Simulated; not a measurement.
Method: DFT PBE, scalar-relativistic, plane waves, PAW. All cells share a 420 eV cutoff and Γ-centred k meshes spaced at most about 0.3 Å⁻¹ (about 0.25 or finer for metals, 2π included). No spin polarisation.

These are static total energies at zero pressure.

Question: Which of these relaxed structures of B3Pt is the lowest in energy?
1. Space group P-6m2 (No. 187), hexagonal, a = 4.646 Å, c = 2.670 Å. B has 2 B at 1.67 Å and 2 Pt at 2.17 Å; Pt is surrounded by 6 B at 2.17 Å and 2 Pt at 2.67 Å.
2. Space group Pm-3n (No. 223), cubic, a = 4.170 Å. Around B lie 2 B at 2.09 Å, 4 Pt at 2.33 Å and 8 B at 2.55 Å; Pt has 12 B at 2.33 Å.

Answer: 1. The other, cell 2, lies 0.38 eV/atom higher. Forms: cell 1 P-6m2; cell 2 A15 type, Pm-3n. Counting B atoms around Pt (those within 1.25 times the shortest such distance or 1.15 times the sum of covalent radii, 1.27 where that leaves under three): cell 1 has Pt 6; cell 2 has Pt 12. Cell 1 holds B–B units of three or more atoms (shortest 1.67 Å); in cell 2 the shortest B–B distance is 2.09 Å, near bonding range too. Both come from invented guesses. The lowest form computed isn't among them: it has space group P-3m1 (No. 164), 8.6 Å³/atom and lies 0.41 eV/atom below the best shown. Even the lowest of the cells shown lies +0.62 eV/atom against the elements.

Spin–orbit coupling, which can matter for Pt, is left out. Cells relaxed within their symmetry can be saddle points. Some types were kept out of the candidates beforehand, so the set may lack a known form.
